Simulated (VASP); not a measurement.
# V (Pm-3m) in VASP: a series of runs

The runs below take V through single point, with PBE.

Program: VASP 6.6.1. These are calculated values, not measurements. Logs are shortened: lines on timing, memory, paths and dates and some standing lists are left out, and cuts for length are marked.

**1. Starting point**

It takes space group Pm-3m (No. 221, cubic). The conventional cell has a = 2.449 Å, b = 2.449 Å, c = 2.449 Å, α = 90.00°, β = 90.00°, γ = 90.00°. V (site symmetry m-3m) is surrounded by 6 V at 2.45 Å.

This isn't the form of V at room conditions, which is bcc.

**2. Single point, PBE, collinear spin, typed start**

The input, INCAR:

```
  ALGO = Fast
  EDIFF = 1E-6
  ENCUT = 520
  GGA = PE
  ISIF = 2
  ISMEAR = -1
  ISPIN = 2
  LASPH = True
  LCHARG = False
  LMAXMIX = 4
  LORBIT = 11
  LREAL = False
  LWAVE = False
  MAGMOM = 1.5
  NBANDS = 16
  NELM = 150
  PREC = Accurate
  SIGMA = 0.15
```

The input, KPOINTS:

```
k-points
0
Gamma
  14 14 14
```

The input, POSCAR:

```
V
1.0
    2.4487986509      0.0000000000      0.0000000000
    0.0000000000      2.4487986509      0.0000000000
    0.0000000000      0.0000000000      2.4487986509
V
1
Direct
    0.0000000000      0.0000000000      0.0000000000
```

Potentials or basis: VASP PAW PBE potentials, release 64 (V_sv).

Started as:

```
> cat potpaw_PBE.64/V_sv/POTCAR > POTCAR
> mpirun -np 1 vasp_std > vasp.out
```

OUTCAR:

```text
EDIFF = 1E-6
   ENCUT = 520
   GGA = PE
   ISIF = 2
   ISMEAR = -1
   ISPIN = 2
   LASPH = True
   LORBIT = 11
   LREAL = False
   NELM = 150
   PREC = Accurate

 ion  position               nearest neighbor table
   1  0.000  0.000  0.000-

  LATTYP: Found a simple cubic cell.
 ALAT       =     2.4487986509

  Lattice vectors:

 A1 = (   2.4487986509,   0.0000000000,   0.0000000000)
 A2 = (   0.0000000000,   2.4487986509,   0.0000000000)
 A3 = (   0.0000000000,   0.0000000000,   2.4487986509)

Analysis of symmetry for initial positions (statically):
=====================================================================
 Subroutine PRICEL returns:
 Original cell was already a primitive cell.

 Routine SETGRP: Setting up the symmetry group for a
 simple cubic supercell.

 Subroutine GETGRP returns: Found 48 space group operations
 (whereof 48 operations were pure point group operations)
 out of a pool of 48 trial point group operations.

The static configuration has the point symmetry O_h .

Analysis of symmetry for dynamics (positions and initial velocities):
=====================================================================
 Subroutine PRICEL returns:
 Original cell was already a primitive cell.

 Routine SETGRP: Setting up the symmetry group for a
 simple cubic supercell.

 Subroutine GETGRP returns: Found 48 space group operations
 (whereof 48 operations were pure point group operations)
 out of a pool of 48 trial point group operations.

The dynamic configuration has the point symmetry O_h .

Analysis of structural, dynamic, and magnetic symmetry:
=====================================================================
 Subroutine PRICEL returns:
 Original cell was already a primitive cell.

 Routine SETGRP: Setting up the symmetry group for a
 simple cubic supercell.

 Subroutine GETGRP returns: Found 48 space group operations
 (whereof 48 operations were pure point group operations)
 out of a pool of 48 trial point group operations.

The overall configuration has the point symmetry O_h .

 Subroutine INISYM returns: Found 48 space group operations
 (whereof 48 operations are pure point group operations),
 and found     1 'primitive' translations

----------------------------------------------------------------------------------------

                                     Primitive cell

[... 102 lines left out ...]
   EFERMI =   0.00;   METHOD = LEGACY
   ISMEAR =    -1;   SIGMA  =   0.15  broadening in eV -4-tet -1-fermi 0-gaus
   EFERMI_NEDOS =   21; number of points for ismear=-14 and -15
   IALGO  =     68    algorithm
   IMIX   =      4    mixing-type and parameters
     AMIX     =   0.40;   BMIX     =  1.00
     AMIX_MAG =   1.60;   BMIX_MAG =  1.00
  volume/ion in A,a.u.               =      14.68        99.10
  Fermi-wavevector in a.u.,A,eV,Ry     =   1.571941  2.970538 33.619970  2.470998
  Thomas-Fermi vector in A             =   2.673450
   LORBIT       =     11    0 simple, 1 ext, 2 COOP (PROOUT), +10 PAW based schemes
   GGA     = PE    functional components
   LHFCALC =     F    Hartree Fock is set to
   AEXX    =    0.0000 exact exchange contribution
   IVDW    =     0    specifies the selected vdW correction
   LEPSILON=     F    determine dielectric tensor
   LRPA    =     F    only Hartree local field effects (RPA)
 spin polarized calculation
 RMM-DIIS sequential band-by-band and
  energy-cutoff  :      520.00
  volume of cell :       14.68
 maximum number of plane-waves:       407
   NGX =  9   NGY =  9   NGZ =  9

 number of electron      12.9999977 magnetization       0.0014369

 number of electron      12.9999977 magnetization      -0.0001147

 Free energy of the ion-electron system (eV)
  ---------------------------------------------------
  ext. energy  EPLUGINS =         0.00000000
  ---------------------------------------------------
  free energy    TOTEN  =        -8.19464786 eV

  energy without entropy =       -8.08402246  energy(sigma->0) =       -8.13933516

 E-fermi :   8.8761     XC(G=0): -12.3252

 val. band max:        8.8720411825   @ k =   0.5000   0.2143   0.0000
 cond. band min:       8.8761582453   @ k =   0.5000   0.4286   0.1429
 fundamental gap:      0.0041170627
 Fermi energy:         8.8760736645

 spin component 1

 k-point     1 :       0.0000    0.0000    0.0000
  band No.  band energies     occupation
      1     -55.0223      1.00000
      2     -28.2757      1.00000
      3     -28.2757      1.00000
      4     -28.2757      1.00000
      5       2.4896      1.00000
      6       6.7107      1.00000
[... 435 lines left out ...]
      5       6.0809      1.00000
      6       7.6200      0.99977
[... 8 lines left out ...]
     15      33.3526      0.00000
     16      38.8418      0.00000

 [... further k-points ...]

 spin component 2

 k-point     1 :       0.0000    0.0000    0.0000
  band No.  band energies     occupation
      1     -55.0224      1.00000
      2     -28.2758      1.00000
      3     -28.2758      1.00000
      4     -28.2758      1.00000
      5       2.4897      1.00000
      6       6.7106      1.00000
[... 435 lines left out ...]
      5       6.0808      1.00000
      6       7.6199      0.99977
[... 8 lines left out ...]
     15      33.3527      0.00000
     16      38.8437      0.00000

 [... further k-points ...]

------------------------ aborting loop because EDIFF is reached ----------------------------------------

  FORCE on cell =-STRESS in cart. coord.  units (eV):
  Direction    XX          YY          ZZ          XY          YZ          ZX
  --------------------------------------------------------------------------------------
  -------------------------------------------------------------------------------------
  Total        0.0818285      0.0818285      0.0818285      0.0000000      0.0000000     -0.0000000
  in kB        8.9280406      8.9280406      8.9280406      0.0000000      0.0000000     -0.0000000
  external PRESSURE =       8.9280406 kB  Pullay stress =       0.0000000 kB

 VOLUME and BASIS-vectors are now :
 -----------------------------------------------------------------------------
  energy-cutoff  :      520.00
  volume of cell :       14.68
      direct lattice vectors                 reciprocal lattice vectors
     2.448798651  0.000000000  0.000000000     0.408363505  0.000000000  0.000000000
     0.000000000  2.448798651  0.000000000     0.000000000  0.408363505  0.000000000
     0.000000000  0.000000000  2.448798651     0.000000000  0.000000000  0.408363505

 POSITION                                       TOTAL-FORCE (eV/Angst)
 -----------------------------------------------------------------------------------
      0.00000      0.00000      0.00000         0.000000      0.000000      0.000000
 -----------------------------------------------------------------------------------
    total drift:                               -0.000000      0.000000      0.000000

  FREE ENERGIE OF THE ION-ELECTRON SYSTEM (eV)
  ---------------------------------------------------
  free  energy   TOTEN  =        -8.1946478615 eV

  energy  without entropy=       -8.0840224623  energy(sigma->0) =       -8.13933516

 total charge

# of ion       s       p       d       tot
------------------------------------------
    1        2.351   6.162   3.214  11.726

 magnetization (x)

# of ion       s       p       d       tot
------------------------------------------
    1        0.000  -0.000  -0.000  -0.000
```

Wall time 52 s (1 thread of Intel Xeon Platinum 8375C at 2.90GHz (Ice Lake), shared host); peak memory 0.15 GiB.

What came out:

* Free energy: -8.1946 eV
* Pressure: 0.9 GPa
* Band gap on the k mesh: none (metal or under the smearing width)
* Net moment: 0.00 μB per cell
* Valence electrons inside the program's atomic spheres: V 11.73

**3. Single point, PBE, collinear spin, typed start (equal xy, yz and zx shear strains of -4 %)**

The input, INCAR:

```
  PREC = Accurate
  ENCUT = 520
  EDIFF = 1E-7
  ISMEAR = -1
  SIGMA = 0.08
  LREAL = F
  LASPH = T
  NELM = 150
  ALGO = Normal
  ISIF = 2
  LWAVE = F
  LCHARG = F
  ISPIN = 2
  MAGMOM = 1.5
  LORBIT = 11
  LMAXMIX = 4
  GGA = PE
  NBANDS = 16
```

The input, KPOINTS:

```
Automatic mesh
0
Gamma
  14 14 14
```

The input, POSCAR:

```
V
1.0
    2.4487986509     -0.0489759730     -0.0489759730
   -0.0489759730      2.4487986509     -0.0489759730
   -0.0489759730     -0.0489759730      2.4487986509
V
1
Direct
    0.0000000000      0.0000000000      0.0000000000
```

Potentials or basis: VASP PAW PBE potentials, release 64 (V_sv).

Started as:

```
> cat potpaw_PBE.64/V_sv/POTCAR > POTCAR
> mpirun -np 1 vasp_std > vasp.out
```

Wall time 84 s (1 thread of Intel Xeon Platinum 8375C at 2.90GHz (Ice Lake), shared host); peak memory 0.2 GiB.

Results (log left out):

```yaml
Free_energy: -8.1819 eV
Pressure: 0.1 GPa
Band_gap_on_the_k_mesh: none (metal or under the smearing width)
Net_moment: 0.00 μB per cell
Valence_electrons_inside_the_program's_atomic_spheres: V 11.72
```

Stress tensor (GPa, compression positive):
```
 0.08 -5.18 -5.18
-5.18  0.08 -5.18
-5.18 -5.18  0.08
```

Levels at points of the mesh, in eV from the Fermi level:
Spin up:
```tsv
k point	band 4	band 5	band 6	band 7	band 8	band 9	band 10	band 11
(0.00, 0.00, 0.00)	-37.12	-6.37	-2.13	-2.13	3.41	3.50	3.50	18.02
(0.50, 0.00, 0.00)	-37.03	-2.29	-1.39	-0.19	1.50	1.58	3.64	7.75
(0.50, 0.50, 0.00)	-36.96	-3.56	-0.75	1.89	2.02	4.71	5.60	6.67
(0.50, 0.50, 0.50)	-37.85	-2.11	-2.11	-1.60	4.81	4.81	10.26	12.84
```
Spin down:
```csv
k point,band 3,band 4,band 5,band 6,band 7,band 8,band 9,band 10,band 11,band 12
"(0.00, 0.00, 0.00)",-37.12,-37.12,-6.37,-2.13,-2.13,3.41,3.50,3.50,18.02,18.02
"(0.50, 0.00, 0.00)",-37.07,-37.03,-2.29,-1.39,-0.19,1.50,1.58,3.64,7.75,19.25
"(0.50, 0.50, 0.00)",-38.01,-36.96,-3.56,-0.75,1.89,2.02,4.71,5.60,6.67,12.55
"(0.50, 0.50, 0.50)",-37.91,-37.85,-2.11,-2.11,-1.60,4.81,4.81,10.26,12.84,12.84
```
